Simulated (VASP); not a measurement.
# Settings for C: cohesive energy

C, P6_3/mmc (no. 194), 4 atoms in the cell. PBEsol; PAW potentials C (PBE set). VASP 6.6.1.

Wanted: cohesive energy within 0.01 eV/atom.

k-point spacing (1/Å): 0.2.

The series start from Cutoff ENCUT (eV): 525; box of the atom (Å): 12; SIGMA of the atom: 0.002; ALGO of the atom: All; k spacing (1/Å): 0.2; SIGMA of the crystal: 0.1; PREC: Accurate. Each series keeps the choices made before it, and each single choice may use up half of a tolerance. Times cover all steps of a run.

## Cutoff ENCUT (eV)

| Cutoff ENCUT (eV) | Cohesive energy (eV/atom) | Time (s) |
|---|---|---|
| 400 | 8.290 | 112 |
| 460 | 8.281 | 138 |
| 525 | 8.279 | 143 |
| 725 (reference) | 8.286 | 956 |

Chosen: 725; the next looser run is off by more than half of the tolerance, so convergence isn't shown beyond this value.

## Box of the atom (Å)

| Box of the atom (Å) | Cohesive energy (eV/atom) | Time (s) |
|---|---|---|
| 8 | 8.288 | 165 |
| 10 | 8.286 | 962 |
| 12 (reference) | 8.286 | 956 |
| 15 | ran out of time | 1255 |

Chosen: 8, the loosest value from which every tighter one stays within half of the tolerance (runs without a result left aside).

## SIGMA of the atom

| SIGMA of the atom | Cohesive energy (eV/atom) | Time (s) |
|---|---|---|
| 0.1 | 8.339 | 86 |
| 0.05 | 8.288 | 345 |
| 0.01 | 8.288 | 419 |
| 0.002 (reference) | 8.288 | 165 |

Chosen: 0.05, the loosest value from which every tighter one stays within half of the tolerance.

## All choices together

| Input | Cohesive energy (eV/atom) | Time (s) |
|---|---|---|
| program defaults with spin kept, a smaller box and a coarser mesh (naive) | 8.309 | 4.6 |
| chosen settings | 8.288 | 345 |
| reference settings throughout | 8.286 | 956 |

The chosen settings stay within the tolerance of the reference run, but the reference itself isn't shown to be converged in: Cutoff ENCUT (eV), k spacing (1/Å), SIGMA of the crystal.

## The input

INCAR.step1:
```
SYSTEM = C
PREC = Accurate ; ENCUT = 725
EDIFF = 1E-6 ; ISMEAR = 0
SIGMA = 0.05 ; LREAL = .FALSE.
LASPH = .TRUE. ; ALGO = All
NELM = 300 ; LWAVE = .FALSE.
LCHARG = .FALSE. ; GGA = PS
ISYM = 0 ; ISPIN = 2
MAGMOM = 2 ; ISEARCH = 1
LMAXMIX = 4 ; NBANDS = 8
```

INCAR.step2:
```
SYSTEM = C
PREC = Accurate ; ENCUT = 725
EDIFF = 1E-6 ; ISMEAR = 1
SIGMA = 0.1 ; LREAL = .FALSE.
LASPH = .TRUE. ; ALGO = Normal
NELM = 120 ; LWAVE = .FALSE.
LCHARG = .FALSE. ; GGA = PS
KPAR = 4
```

KPOINTS.step1:
```
Automatic mesh
0
Gamma
  1 1 1
  0 0 0
```

KPOINTS.step2:
```
Automatic mesh
0
Gamma
  15 15 5
  0 0 0
```

POSCAR.step1:
```
C
1.0
    8.0000000000      0.0000000000      0.0000000000
    0.0000000000      8.4000000000      0.0000000000
    0.0000000000      0.0000000000      8.8000000000
C
1
Direct
    0.5000000000      0.5000000000      0.5000000000
```

POSCAR.step2:
```
C
1.0
    2.4597417909      0.0000000000      0.0000000000
   -1.2298708954      2.1301988776      0.0000000000
    0.0000000000      0.0000000000      7.1268478113
C
4
Direct
    0.0000000000      0.0000000000      0.2500000000
    0.0000000000      0.0000000000      0.7500000000
    0.3333333333      0.6666666667      0.2500000000
    0.6666666667      0.3333333333      0.7500000000
```

Commands (each step's output is kept before the next begins):
```
cat potpaw_PBE.64/C/POTCAR > POTCAR
cp INCAR.step1 INCAR
cp KPOINTS.step1 KPOINTS
cp POSCAR.step1 POSCAR
mpirun -np 4 vasp_gam > vasp.out
rm WAVECAR CHG
cp INCAR.step2 INCAR
cp KPOINTS.step2 KPOINTS
cp POSCAR.step2 POSCAR
mpirun -np 4 vasp_std > vasp.out
```

The chosen input took VASP 6.6.1 345 s on 4 cores (Intel Xeon Platinum 8175M @ 2.50GHz (Skylake/Cascade Lake)), a shared host.

## An input that fails: free atom without spin

It runs to its end, but against the unchanged starting input it is off by 1.354 eV/atom in the cohesive energy.

Changes against the starting input:
```
(step 1)
- ISPIN = 2
- MAGMOM = 2
```
